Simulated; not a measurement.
Level of theory: DFT PBE, scalar-relativistic, plane waves, PAW. All cells share a 420 eV cutoff and Γ-centred k meshes spaced at most about 0.3 Å⁻¹ (about 0.25 or finer for metals, 2π included). No spin polarisation.

Each guess is relaxed in cell and atoms at zero pressure, on a coarse mesh first where it starts far from rest and then on a converged one. The steps can't lower the symmetry of the start, but it can rise. Energies are static (0 K, no zero-point motion).

Two unrelaxed guesses for InS4:

A.

```yaml
crystal:
  lattice:
    - [4.81984, 0.00000, 0.00000]
    - [0.00000, 4.81984, 0.00000]
    - [0.00000, 0.00000, 4.81984]
  atoms:
    - { symbol: In, position: [0.00000, 0.00000, 0.00000] }
    - { symbol: S, position: [0.50000, 0.50000, 0.50000] }
    - { symbol: S, position: [0.00000, 0.50000, 0.50000] }
    - { symbol: S, position: [0.50000, 0.00000, 0.50000] }
    - { symbol: S, position: [0.50000, 0.50000, 0.00000] }
```

B.

```yaml
crystal:
  lattice:
    - [-3.37911, 3.37911, 3.37911]
    - [3.37911, -3.37911, 3.37911]
    - [3.37911, 3.37911, -3.37911]
  atoms:
    - { symbol: In, position: [0.00000, 0.00000, 0.00000] }
    - { symbol: S, position: [0.34400, 0.34400, 0.34400] }
    - { symbol: S, position: [0.65600, 0.00000, 0.00000] }
    - { symbol: S, position: [0.00000, 0.00000, 0.65600] }
    - { symbol: S, position: [0.00000, 0.65600, 0.00000] }
```

Question: Which guess leads to the lower structure, and by how much?

Answer: A ends lower, by 293 meV/atom. A: Pm-3m at 22.4 Å³/atom → Pm-3m at 20.0 Å³/atom; B: I-43m at 30.9 Å³/atom → I-43m at 23.1 Å³/atom. Counting S atoms around In (those within 1.25 times the shortest such distance or 1.15 times the sum of covalent radii; a plus sign parts nearer from farther groups; the shortest distance is added where it is long for a bond), the end of A has In 12+8 from 3.3 Å and the end of B has In 8. The end of A holds S–S bonds in all directions (shortest 2.32 Å); in the end of B the shortest S–S distance is 3.07 Å. End of A. Conventional cell: a = 4.639 Å. Around In lie 12 S at 3.28 Å and 8 S at 4.02 Å; S on a site of symmetry 4/mmm has 2 S at 2.32 Å, 4 In at 3.28 Å and 8 S at 3.28 Å; around S on a site of symmetry m-3m lie 6 S at 2.32 Å. End of B. Conventional cell: a = 6.138 Å. In is surrounded by 4 S at 2.56 Å and 4 S at 2.75 Å; around S lie 1 In at 2.56 Å, 1 In at 2.75 Å and 6 S at 3.07 Å.

Ends held by symmetry can be saddle points. Neither end is the lowest form computed: that has space group I4/m (No. 87) and lies 240 meV/atom below the better end. Even the lowest of the cells shown lies +0.39 eV/atom against the elements. In Pm-3m, I-43m an odd number of electrons in the primitive cell allows no gap without spin; a larger cell or a magnetic state could open one. Some types were kept out of the candidates beforehand, so the set may lack a known form.
